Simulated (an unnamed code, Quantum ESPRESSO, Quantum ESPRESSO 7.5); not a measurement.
## Ballistic transmission: Ag chain with one P atom in line

Aim: the zero-bias transmission with pwcond for this junction: Ag chain with one P atom in line.

Method: plane-wave DFT, PBE, GBRV ultrasoft pseudopotentials (cross-check by the unnamed code with PAW datasets), in Quantum ESPRESSO 7.5.

**1. The starting structure**

The cell holds 13 atoms: 12 Ag and 1 P. Its edges and angles: a = 7.500 Å, b = 7.500 Å, c = 33.913 Å, α = 90.0°, β = 90.0°, γ = 90.0°. Regions: left lead, 6 atoms (6 Ag); channel, 1 atom (1 P); right lead, 6 atoms (6 Ag). Vacuum lies along a and b. The structure is stacked along c, and the current runs across the ab planes.

**2. SCF with pw.x**

One periodic cell holds a stretch of lead, the junction and more lead; the atoms stay as built.

Input file scf.in:

```
&control
  prefix = 'scf'
  outdir = './out'
  pseudo_dir = './pseudo'
  calculation = 'scf'
  tprnfor = .true.
/
&system
  ibrav = 0
  nat = 13
  ntyp = 2
  ecutwfc = 34
  ecutrho = 170
  occupations = 'smearing'
  smearing = 'mv'
  degauss = 0.01
/
&electrons
  conv_thr = 1e-07
  mixing_beta = 0.25
  electron_maxstep = 120
  mixing_mode = 'local-TF'
/
ATOMIC_SPECIES
  Ag  107.8682  ag_pbe_v1.4.uspp.F.UPF
  P   30.9738  p_pbe_v1.5.uspp.F.UPF
CELL_PARAMETERS angstrom
  7.50000000000000 0.00000000000000 0.00000000000000
  0.00000000000000 7.50000000000000 0.00000000000000
  0.00000000000000 0.00000000000000 33.91320000000000
ATOMIC_POSITIONS crystal
  Ag  0.500000000000 0.500000000000 0.000000000000
  Ag  0.500000000000 0.500000000000 0.078435535426
  Ag  0.500000000000 0.500000000000 0.156871070851
  Ag  0.500000000000 0.500000000000 0.235306606277
  Ag  0.500000000000 0.500000000000 0.313742141703
  Ag  0.500000000000 0.500000000000 0.392177677129
  P   0.500000000000 0.500000000000 0.460782232287
  Ag  0.500000000000 0.500000000000 0.529386787446
  Ag  0.500000000000 0.500000000000 0.607822322871
  Ag  0.500000000000 0.500000000000 0.686257858297
  Ag  0.500000000000 0.500000000000 0.764693393723
  Ag  0.500000000000 0.500000000000 0.843128929149
  Ag  0.500000000000 0.500000000000 0.921564464574
K_POINTS automatic
  1 1 3 0 0 0
```

Run with:

```sh
$ OMP_NUM_THREADS=1 mpirun -n 4 pw.x -nk 1 -in scf.in > scf.out
```

What it wrote:

```text
Program PWSCF v.7.5 starts
[citation notice left out]

     Parallel version (MPI & OpenMP), running on       4 processor cores
     Number of MPI processes:                 4
     Threads/MPI process:                     1

     MPI processes distributed on     1 nodes
[...]
Current dimensions of program PWSCF are:
     Max number of different atomic species (ntypx) = 10
     Max number of k-points (npk) =  40000
     Max angular momentum in pseudopotentials (lmaxx) =  4
     Message from routine setup:
     using ibrav=0 with symmetry is DISCOURAGED, use correct ibrav instead

     R & G space division:  proc/nbgrp/npool/nimage =       4
     Subspace diagonalization in iterative solution of the eigenvalue problem:
     a serial algorithm will be used

     Parallelization info
     --------------------
     sticks:   dense  smooth     PW     G-vecs:    dense   smooth      PW
     Min         677     544    138               120445    86200   10966
     Max         678     545    139               120470    86213   10979
     Sum        2709    2177    553               481813   344821   43887

     Using Slab Decomposition

     bravais-lattice index     =            0
     lattice parameter (alat)  =      14.1729  a.u.
     unit-cell volume          =   12873.2410 (a.u.)^3
     number of atoms/cell      =           13
     number of atomic types    =            2
     number of electrons       =       233.00
     number of Kohn-Sham states=          140
     kinetic-energy cutoff     =      34.0000  Ry
     charge density cutoff     =     170.0000  Ry
     scf convergence threshold =      1.0E-07
     mixing beta               =       0.2500
     number of iterations used =            8  local-TF  mixing
     Exchange-correlation=  SLA  PW   PBX  PBC
                           (   1   4   3   4   0   0   0)

     celldm(1)=  14.172946  celldm(2)=   0.000000  celldm(3)=   0.000000
     celldm(4)=   0.000000  celldm(5)=   0.000000  celldm(6)=   0.000000

     crystal axes: (cart. coord. in units of alat)
               a(1) = (   1.000000   0.000000   0.000000 )
               a(2) = (   0.000000   1.000000   0.000000 )
               a(3) = (   0.000000   0.000000   4.521760 )

     reciprocal axes: (cart. coord. in units 2 pi/alat)
               b(1) = (  1.000000  0.000000  0.000000 )
               b(2) = (  0.000000  1.000000  0.000000 )
               b(3) = (  0.000000  0.000000  0.221153 )

     PseudoPot. # 1 for Ag read from file:
     ./pseudo/ag_pbe_v1.4.uspp.F.UPF
     Pseudo is Ultrasoft + core correction, Zval = 19.0
     Generated by new atomic code, or converted to UPF format
     Using radial grid of  887 points,  6 beta functions with:
                l(1) =   0
                l(2) =   0
                l(3) =   1
                l(4) =   1
                l(5) =   2
                l(6) =   2
     Q(r) pseudized with  6 coefficients,  rinner =    1.300   1.300   1.300
                                                       1.300   1.300

     PseudoPot. # 2 for P  read from file:
     ./pseudo/p_pbe_v1.5.uspp.F.UPF
     Pseudo is Ultrasoft + core correction, Zval =  5.0
     Generated by new atomic code, or converted to UPF format
     Using radial grid of  903 points,  6 beta functions with:
                l(1) =   0
                l(2) =   0
                l(3) =   1
                l(4) =   1
                l(5) =   2
                l(6) =   2
     Q(r) pseudized with  8 coefficients,  rinner =    1.300   1.300   1.300
                                                       1.300   1.300

     atomic species   valence    mass     pseudopotential
     Ag               19.00   107.86820     Ag( 1.00)
     P                 5.00    30.97380     P ( 1.00)

      8 Sym. Ops. (no inversion) found

   Cartesian axes

     site n.     atom                  positions (alat units)
         1        Ag     tau(   1) = (   0.5000000   0.5000000   0.0000000  )
         2        Ag     tau(   2) = (   0.5000000   0.5000000   0.3546667  )
         3        Ag     tau(   3) = (   0.5000000   0.5000000   0.7093333  )
         4        Ag     tau(   4) = (   0.5000000   0.5000000   1.0640000  )
         5        Ag     tau(   5) = (   0.5000000   0.5000000   1.4186667  )
         6        Ag     tau(   6) = (   0.5000000   0.5000000   1.7733333  )
         7        P      tau(   7) = (   0.5000000   0.5000000   2.0835467  )
         8        Ag     tau(   8) = (   0.5000000   0.5000000   2.3937600  )
         9        Ag     tau(   9) = (   0.5000000   0.5000000   2.7484267  )
        10        Ag     tau(  10) = (   0.5000000   0.5000000   3.1030933  )
        11        Ag     tau(  11) = (   0.5000000   0.5000000   3.4577600  )
        12        Ag     tau(  12) = (   0.5000000   0.5000000   3.8124267  )
        13        Ag     tau(  13) = (   0.5000000   0.5000000   4.1670933  )

     number of k points=     2  Marzari-Vanderbilt smearing, width (Ry)=  0.0100
                       cart. coord. in units 2pi/alat
        k(    1) = (   0.0000000   0.0000000   0.0000000), wk =   0.6666667
        k(    2) = (   0.0000000   0.0000000   0.0737176), wk =   1.3333333

     Dense  grid:   481813 G-vectors     FFT dimensions: (  60,  60, 270)

     Smooth grid:   344821 G-vectors     FFT dimensions: (  54,  54, 240)

     Estimated max dynamical RAM per process >     585.23 MB

     Estimated total dynamical RAM >       2.29 GB

     Initial potential from superposition of free atoms

     starting charge     226.9993, renormalised to     233.0000

     negative rho (up, down):  1.963E-02 0.000E+00
     Starting wfcs are  160 randomized atomic wfcs

     total cpu time spent up to now is        4.2 secs

     per-process dynamical memory:   162.6 Mb

     Self-consistent Calculation

     iteration #  1     ecut=    34.00 Ry     beta= 0.25
     Davidson diagonalization with overlap
     ethr =  1.00E-02,  avg # of iterations =  6.0

     negative rho (up, down):  3.051E-01 0.000E+00

     total cpu time spent up to now is       15.8 secs

     total energy              =   -3562.81489065 Ry
     estimated scf accuracy    <      30.18478773 Ry

     iteration #  2     ecut=    34.00 Ry     beta= 0.25
[...]
negative rho (up, down):  7.666E-01 0.000E+00

[...]
total energy              =   -3560.69060336 Ry
     estimated scf accuracy    <      11.12995780 Ry

     iteration #  3     ecut=    34.00 Ry     beta= 0.25
[...]
negative rho (up, down):  7.935E-01 0.000E+00

[...]
iteration #  7     ecut=    34.00 Ry     beta= 0.25
[...]
negative rho (up, down):  1.639E-01 0.000E+00

[...]
total energy              =   -3561.60532078 Ry
     estimated scf accuracy    <       0.02044764 Ry

     iteration #  8     ecut=    34.00 Ry     beta= 0.25
[...]
negative rho (up, down):  5.137E-02 0.000E+00

[...]
total energy              =   -3561.60137484 Ry
     estimated scf accuracy    <       0.00680102 Ry

     iteration #  9     ecut=    34.00 Ry     beta= 0.25
[...]
negative rho (up, down):  5.703E-03 0.000E+00

[...]
total energy              =   -3561.60059421 Ry
     estimated scf accuracy    <       0.01382065 Ry

     iteration # 10     ecut=    34.00 Ry     beta= 0.25
[...]
negative rho (up, down):  6.559E-03 0.000E+00

[...]
total energy              =   -3561.60010109 Ry
     estimated scf accuracy    <       0.00386375 Ry

     iteration # 11     ecut=    34.00 Ry     beta= 0.25
[...]
negative rho (up, down):  3.092E-03 0.000E+00

[...]
total energy              =   -3561.60050297 Ry
     estimated scf accuracy    <       0.00051369 Ry

     iteration # 12     ecut=    34.00 Ry     beta= 0.25
[...]
negative rho (up, down):  4.698E-03 0.000E+00

[...]
total energy              =   -3561.60050270 Ry
     estimated scf accuracy    <       0.00033918 Ry

     iteration # 13     ecut=    34.00 Ry     beta= 0.25
[...]
negative rho (up, down):  4.287E-03 0.000E+00

[...]
total energy              =   -3561.60052400 Ry
     estimated scf accuracy    <       0.00016075 Ry

     iteration # 14     ecut=    34.00 Ry     beta= 0.25
[...]
negative rho (up, down):  4.981E-03 0.000E+00

[...]
total energy              =   -3561.60059896 Ry
     estimated scf accuracy    <       0.00002829 Ry

     iteration # 15     ecut=    34.00 Ry     beta= 0.25
[...]
negative rho (up, down):  5.633E-03 0.000E+00

[...]
total energy              =   -3561.60060179 Ry
     estimated scf accuracy    <       0.00001425 Ry

     iteration # 16     ecut=    34.00 Ry     beta= 0.25
[...]
negative rho (up, down):  5.770E-03 0.000E+00

[...]
total energy              =   -3561.60060550 Ry
     estimated scf accuracy    <       0.00000042 Ry

     iteration # 17     ecut=    34.00 Ry     beta= 0.25
[...]
negative rho (up, down):  5.786E-03 0.000E+00

[...]
total energy              =   -3561.60060757 Ry
     estimated scf accuracy    <       0.00000012 Ry

     iteration # 18     ecut=    34.00 Ry     beta= 0.25
[...]
negative rho (up, down):  5.738E-03 0.000E+00

[...]
End of self-consistent calculation

          k = 0.0000 0.0000 0.0000 ( 43143 PWs)   bands (ev):

   -93.8400 -93.8400 -93.1326 -93.1326 -93.0741 -93.0738 -93.0502 -93.0409
   -93.0284 -93.0283 -93.0142 -93.0142 -57.4916 -57.4914 -57.2486 -57.2486
   -57.2486 -57.2486 -56.7677 -56.7660 -56.7370 -56.7060 -56.6494 -56.6201
   -56.6113 -56.5974 -56.5974 -56.5974 -56.5974 -56.5772 -56.5496 -56.5367
   -56.5367 -56.5364 -56.5364 -56.5348 -56.5117 -56.5117 -56.5018 -56.5018
   -56.4740 -56.4740 -56.4740 -56.4740 -56.4736 -56.4736 -56.4736 -56.4736
   -12.1342  -7.8400  -7.2476  -7.0125  -6.9383  -6.6260  -6.6260  -6.4682
    -6.4682  -6.3641  -6.3502  -6.2403  -6.2403  -6.1395  -6.1395  -6.0188
    -6.0188  -5.9304  -5.9291  -5.9253  -5.9241  -5.8206  -5.8206  -5.7050
    -5.6002  -5.6002  -5.4975  -5.4749  -5.4722  -5.4681  -5.4655  -5.4380
    -5.4355  -5.3950  -5.3928  -5.3393  -5.3393  -5.3179  -5.3160  -5.2507
    -5.2490  -5.2262  -5.2246  -5.2023  -5.2009  -5.1754  -5.1742  -5.1601
    -5.1601  -5.1581  -5.1570  -5.0469  -4.9401  -4.9401  -4.8394  -4.7777
    -4.7777  -4.6511  -4.6511  -4.5864  -4.4579  -4.1019  -3.7418  -3.6307
    -3.5460  -3.2371  -3.0960  -2.6811  -2.6811  -2.5428  -2.3195  -1.4385
    -1.0428   0.0766   0.5979   0.7262   0.7262   0.8171   0.8171   1.1378
     1.1378   1.2898   1.2898   1.7082   1.8707   1.8707   1.8951   1.9673
     2.0494   2.0494   2.2265   2.3419

          k = 0.0000 0.0000 0.0737 ( 43059 PWs)   bands (ev):

   -93.8400 -93.8400 -93.1326 -93.1326 -93.0741 -93.0738 -93.0502 -93.0409
   -93.0284 -93.0283 -93.0142 -93.0142 -57.4916 -57.4914 -57.2486 -57.2486
   -57.2486 -57.2486 -56.7677 -56.7660 -56.7370 -56.7060 -56.6494 -56.6201
   -56.6113 -56.5974 -56.5974 -56.5974 -56.5974 -56.5772 -56.5496 -56.5367
   -56.5367 -56.5364 -56.5364 -56.5348 -56.5117 -56.5117 -56.5018 -56.5018
   -56.4740 -56.4740 -56.4740 -56.4740 -56.4736 -56.4736 -56.4736 -56.4736
   -12.1342  -7.8401  -7.2241  -7.1091  -6.7964  -6.6260  -6.6260  -6.5845
    -6.4684  -6.4684  -6.2362  -6.2362  -6.1505  -6.1505  -6.1260  -6.0044
    -6.0044  -5.9304  -5.9291  -5.9253  -5.9241  -5.8502  -5.8348  -5.8348
    -5.5857  -5.5857  -5.4749  -5.4722  -5.4681  -5.4655  -5.4380  -5.4355
    -5.3950  -5.3928  -5.3823  -5.3570  -5.3570  -5.3179  -5.3160  -5.2507
    -5.2490  -5.2261  -5.2246  -5.2023  -5.2009  -5.1754  -5.1742  -5.1581
    -5.1570  -5.1425  -5.1425  -5.1168  -4.9522  -4.9522  -4.8015  -4.7714
    -4.7714  -4.6528  -4.6528  -4.6002  -4.4546  -4.1019  -3.7335  -3.6628
    -3.4912  -3.3266  -2.9748  -2.7078  -2.6811  -2.6811  -2.1279  -1.6580
    -0.8010  -0.1624   0.7106   0.7106   0.7812   0.8640   0.8640   1.0423
     1.0423   1.4185   1.4185   1.6819   1.6994   1.6994   1.8763   2.0053
     2.1437   2.2390   2.2390   2.3854

     the Fermi energy is    -2.6594 ev

!    total energy              =   -3561.60060761 Ry
     estimated scf accuracy    <       0.00000006 Ry
     smearing contrib. (-TS)   =      -0.00783455 Ry
     internal energy E=F+TS    =   -3561.59277306 Ry

     The total energy is F=E-TS. E is the sum of the following terms:
     one-electron contribution =   -5030.31067261 Ry
     hartree contribution      =    2477.02474857 Ry
     xc contribution           =    -352.35880752 Ry
     ewald contribution        =    -655.94804150 Ry

     convergence has been achieved in  18 iterations

     negative rho (up, down):  5.738E-03 0.000E+00

     Forces acting on atoms (cartesian axes, Ry/au):

     atom    1 type  1   force =     0.00000000    0.00000000   -0.00007775
     atom    2 type  1   force =     0.00000000    0.00000000   -0.00003282
     atom    3 type  1   force =     0.00000000    0.00000000   -0.00002299
     atom    4 type  1   force =     0.00000000    0.00000000   -0.00049462
     atom    5 type  1   force =     0.00000000    0.00000000   -0.00099545
     atom    6 type  1   force =     0.00000000    0.00000000    0.00564150
     atom    7 type  2   force =     0.00000000    0.00000000    0.00003722
     atom    8 type  1   force =     0.00000000    0.00000000   -0.00566514
     atom    9 type  1   force =     0.00000000    0.00000000    0.00095054
     atom   10 type  1   force =     0.00000000    0.00000000    0.00037687
     atom   11 type  1   force =     0.00000000    0.00000000    0.00007318
     atom   12 type  1   force =     0.00000000    0.00000000    0.00004706
     atom   13 type  1   force =     0.00000000    0.00000000    0.00016241

     Total force =     0.008139     Total SCF correction =     0.000432

[...]
=------------------------------------------------------------------------------=
   JOB DONE.
=------------------------------------------------------------------------------=
```

The job ended after 3.2 min (4 MPI ranks of Arm Neoverse V2, shared host; peak memory 2.3 GiB).

Read from the output:

* free energy: -48458.0449 eV
* Fermi energy: -2.659 eV

The program's own clock; routines nest. Time by routine:

```
     routine  wall time (s)  calls
       PWSCF          189.4      1
   electrons            183      1
     c_bands          128.9     18
     cegterg          127.2     36
       h_psi          69.92    205
        fftw          54.71  28792
    vloc_psi          48.75    205
    sum_band           29.4     18
      calbec          15.43    249
        newd          13.39     19
     mix_rho          10.29     18
h_psi:calbec          10.26    205
  add_vuspsi          10.24    205
       s_psi          10.21    205
```

The run needed 18 iterations to bring the estimated error under 1e-07 Ry; the largest force on any atom, held or free, is 0.15 eV/Å.

(Continued in part 2 of 4.)

[Logs are printed without paths, hosts, clocks, repeated set-up lines and the standing remarks that a program may print on its own settings, such as how far it seeks lower states.]

[Hosts, paths, dates, database ids (printed as entryN), source tags and the programs' standing remarks are cut or masked in the printed files.]

[Maps of the electrostatic potential energy from the unnamed code leave out the sawtooth potential of an applied field or a dipole correction, so their vacuum need not be flat; planar profiles and work functions include it.]
